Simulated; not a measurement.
input.yaml

```yaml
crystal:
  lattice:
    - [3.0723492568, 0.0, 0.0]
    - [0.0, 3.0723492568, 0.0]
    - [0.0, 0.0, 3.0723492568]
  atoms:
    - { symbol: Sn, position: [0.0, 0.0, 0.0] }
hamiltonian:
  xc: rpbe
  pseudopotentials:
    kind: paw
    paw:
      Sn: "pseudopotentials/Sn.paw"
basis:
  ecutwfc: 420
  fft_grid_basis: typed
kpoints:
  mp_grid: { grid: [11, 11, 11], shift: [0, 0, 0] }
magnetization:
  spin_polarized: false
scf:
  occupations: { method: fermi_dirac, width: 0.1 }
  lower_state_search: "off"
output:
  stress: true
```

and its output:

```
Engine: dft, aarch64-unknown-linux-gnu
Pseudopotentials: kind: paw
Pseudopotential: Sn, paw, valence charge 14, recommended cutoff 420 eV (normal) 
Functional definition: RPBE
  parameter kappa = 0.804
  parameter beta = 0.06672455060314922
  exchange = rpbe_x(kappa = kappa, mu = beta*pi^2/3)
  correlation = pbe_c(beta = beta)
Crystal: 1 atoms, lattice volume = 29.001 Å³
Basis set: ecut = 420 eV, 587 PW (Γ)
Bands: 11, of which v1, the nominal top of the filled ones, is band 7 counted from 1 (6 counted from 0)
Symmetry: 48 space group operations
Space group: Pm-3m (ITA 221), of the structure as read, at distance tolerance 3.1e-5 Å
k-points: 56 of 1331
Non-local potential: Sn, projectors of the file, l = 0: 2, l = 1: 2, l = 2: 2, l = 3: 2
PAW form: soft (Blöchl's): semilocal exchange-correlation on the pseudo side does not see the compensation charge
PAW frozen core: Sn, regenerated for the run's functional, and the local potential with it (the file was generated under x = pbe(κ = 0.804, μ = 0.2195149727645171), c = pbe(β = 0.06672455060314922))
PAW one-centre angular grid: Sn, 590 points (default); XC on 64 Gauss nodes
Initial density: superposition of atomic densities (neutral atoms: chi_scale 0, normalization atom), corrected by the library's trained network
Initial wavefunctions: pseudopotential atomic-orbital guess
Functional: x = rpbe, c = pbe(β = 0.06672455060314922)
SCF iter   1: F=—  HF=-6032.680315 eV  |F-HF|=—  |Δ(HF+E_count)|=         —  Δρ=2.64e-3  dr2=1.17e-3  ethr=1.77e-3  ⟨swp⟩=5.1  Hψ=3665  notcnv=0
SCF iter   2: F=—  HF=-6032.679429 eV  |F-HF|=—  |Δ(HF+E_count)|=   8.87e-4  Δρ=1.14e-3  dr2=2.92e-4  ethr=8.33e-6  ⟨swp⟩=2.2  Hψ=1404  notcnv=0
SCF iter   3: F=—  HF=-6032.679436 eV  |F-HF|=—  |Δ(HF+E_count)|=   7.69e-6  Δρ=3.51e-4  dr2=2.73e-5  ethr=2.08e-6  ⟨swp⟩=1.0  Hψ=612  notcnv=0
SCF iter   4: F=—  HF=-6032.679438 eV  |F-HF|=—  |Δ(HF+E_count)|=   1.50e-6  Δρ=3.82e-5  dr2=2.17e-7  ethr=1.95e-7  ⟨swp⟩=2.2  Hψ=1001  notcnv=0
iter 5 did not close the SCF: its close was put off for the readings that it lacked (scf_convergence_deferred on its scf_iter line)
SCF iter   5: F=-6032.679438 eV  HF=-6032.679438 eV  |F-HF|=6.38e-9  |Δ(HF+E_count)|=   3.76e-7  Δρ=5.72e-6  dr2=5.99e-9  ethr=1.55e-9  ⟨swp⟩=2.0  Hψ=723  notcnv=0
SCF iter   6: F=-6032.679438 eV  HF=-6032.679438 eV  |F-HF|=6.37e-12  |Δ(HF+E_count)|=   2.92e-9  Δρ=4.10e-7  dr2=2.61e-11  ethr=4.28e-11  ⟨swp⟩=2.0  Hψ=1953  notcnv=0
SCF 1 converged in 6 iterations: F = -6032.679438 eV  dr2 = 2.61e-11
SCF converged after 6 iterations
Free energy (F): -6032.679438 eV
Harris-Foulkes:  -6032.679438 eV  (|F-HF|=6.37e-12)
Internal energy: -6032.656466 eV  (E = F + TS)
E sigma→0 (E₀):  -6032.667952 eV
Entropy (-TS):   -0.022972 eV (-22.972 meV/atom)
Fermi energy:    9.715810 eV
--- Per-component energies (eV) ---
  E_band       = -94.123891
  E_kinetic    = 185.975567
  E_local      = -913.457118  (includes V_loc(G=0)·N_el)
  E_nonlocal   = -33.026038
  E_hartree    = 558.370697
  E_xc         = -382.887040
  E_vxc        = -95.000207  (∫ρ·V_xc dr)
  E_paw        = -4144.455532  (= ΣΔE_a)
  E_vpaw       = -355.357654  (= ΣTr[D̂ρ^β])
  E_aug_tail   = -0.000000  (compensation charges beyond the density's cutoff)
  E_ewald      = -1303.203279
  E_core_change = 0.026277  (= ΣΔE_core)
  E_smearing   = -0.022972  (= −TS)
  E_closure    = -0.000000  (closes the sum)
  Σ components = -6032.679438   (vs F -6032.679438, Δ=0.00e0)
--- Stress (GPa, compression-positive) ---
        2.297905      -0.000000       0.000000
        0.000000       2.297905       0.000000
        0.000000      -0.000000       2.297905
  P = ⅓ Tr σ = 2.2979 GPa (22.979 kbar)
```

Timing: the RPBE equation of state behind this took 0.6 s (wall time) on 2 threads of Arm Neoverse V2. The host was shared with other jobs. The program was a development build.
